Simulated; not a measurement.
Computed with an electronic-structure code, DFT PBE, scalar-relativistic, plane waves, PAW. Several structures of WBr4F2 were relaxed, and the powder pattern of one of them was computed from 10° to 70° in 2θ (λ = 1.5406 Å; lines under 1 % are left out).

Cu Kα1 powder pattern (kinematic, no thermal factors).
2θ (°) (relative intensity): 14.59 (100), 14.98 (54), 15.36 (97), 15.98 (61), 16.83 (78), 17.80 (27), 18.18 (59), 23.94 (2), 24.44 (2), 24.71 (14), 25.03 (39), 25.23 (8), 26.60 (4), 27.89 (4), 28.17 (57), 28.54 (9), 29.22 (2), 29.30 (47), 29.37 (11), 29.42 (4), 29.44 (6), 29.90 (2), 30.23 (2), 30.57 (7), 30.77 (4), 31.00 (5), 31.03 (31), 32.28 (2), 34.04 (4), 36.04 (21), 36.83 (8), 37.79 (8), 37.80 (7), 37.93 (4), 38.15 (7), 38.28 (6), 38.64 (11), 38.75 (8), 38.79 (13), 39.07 (9), 39.18 (11), 39.20 (22), 39.75 (3), 39.90 (10), 40.01 (3), 40.54 (2), 40.85 (14), 40.95 (26), 41.70 (1), 41.75 (1), 42.06 (1), 42.24 (2), 42.58 (2), 42.74 (15), 42.95 (12), 43.26 (4), 43.62 (10), 44.42 (12), 44.51 (14), 44.75 (2), 45.13 (2), 45.53 (10), 46.05 (9), 46.10 (5), 46.44 (15), 46.65 (2), 46.97 (8), 47.27 (1), 47.64 (4), 48.59 (2), 48.85 (12), 49.01 (5), 49.25 (5), 49.29 (7), 50.10 (8), 50.67 (1), 51.31 (2), 51.36 (4), 51.69 (4), 51.76 (6), 52.01 (7), 52.22 (2), 52.25 (3), 52.72 (8), 52.97 (10), 52.98 (6), 53.10 (11), 53.26 (5), 53.64 (4), 53.78 (2), 53.91 (2), 54.04 (3), 54.05 (6), 54.50 (1), 54.62 (3), 54.72 (6), 54.79 (3), 55.38 (1), 55.70 (2), 55.82 (4), 55.87 (6), 56.34 (6), 56.46 (3), 56.57 (1), 56.63 (6), 56.95 (2), 57.02 (1), 57.06 (1), 57.06 (2), 57.26 (4), 57.28 (3), 57.48 (2), 57.63 (5), 58.25 (5), 58.53 (3), 58.62 (2), 58.84 (8), 59.05 (4), 59.23 (1), 59.44 (4), 59.70 (2), 60.59 (2), 60.78 (1), 61.04 (3), 61.09 (6), 61.18 (2), 61.40 (1), 62.06 (1), 62.13 (2), 62.68 (3), 62.70 (2), 63.63 (4), 63.79 (4), 63.81 (3), 63.99 (1), 64.31 (2), 64.78 (4), 65.55 (1), 65.90 (1), 65.93 (1), 66.61 (2), 66.74 (2), 67.56 (3), 67.90 (2), 67.90 (6), 68.13 (3), 68.17 (2), 68.20 (3), 68.60 (1), 68.94 (2), 68.95 (3), 69.20 (2), 69.20 (1), 69.26 (1), 69.28 (4), 69.59 (1)

Question: Which structure gives it?
1.

Space group P1 (No. 1). a = 6.704 Å, b = 7.081 Å, c = 7.162 Å, α = 61.50°, β = 64.89°, γ = 63.13°
```
atom  site  symmetry       x       y       z
   W    1a         1  0.0036  0.9966  0.9877
  Br    1a         1  0.1258  0.3389  0.7773
  Br    1a         1  0.8624  0.6678  0.2303
  Br    1a         1  0.3767  0.7637  0.8252
  Br    1a         1  0.8284  0.0843  0.7068
   F    1a         1  0.7243  0.1730  0.1269
   F    1a         1  0.1239  0.9367  0.2119
```

2.

Space group P-1 (No. 2). a = 6.763 Å, b = 6.851 Å, c = 6.881 Å, α = 97.36°, β = 115.40°, γ = 115.42°
```tsv
atom	site	symmetry	x	y	z
W	1a	-1	0.0000	0.0000	0.0000
Br	2i	1	0.1212	0.8271	0.2896
Br	2i	1	0.5361	0.7026	0.8245
F	2i	1	0.0147	0.8026	0.7997
```

3.

Space group I4/mmm (No. 139). a = 7.748 Å, b = 7.748 Å, c = 8.469 Å, α = 90.00°, β = 90.00°, γ = 90.00°
```
atom  site  symmetry       x       y       z
   W    2a     4/mmm  0.0000  0.0000  0.0000
  Br    8h      m.2m  0.2751  0.7249  0.5000
   F    4e       4mm  0.0000  0.0000  0.7790
```

Answer: 1. Its strongest line, at 2θ = 14.59°, has d = λ/(2 sin θ) = 6.067 Å and is the (0 0 1) reflection of the conventional P1 cell with a = 6.704 Å, b = 7.081 Å, c = 7.162 Å, α = 61.5°, β = 64.9°, γ = 63.1°. The others have their strongest lines at 19.6° (2); 15.5° (3).

The cells needn't be stable.
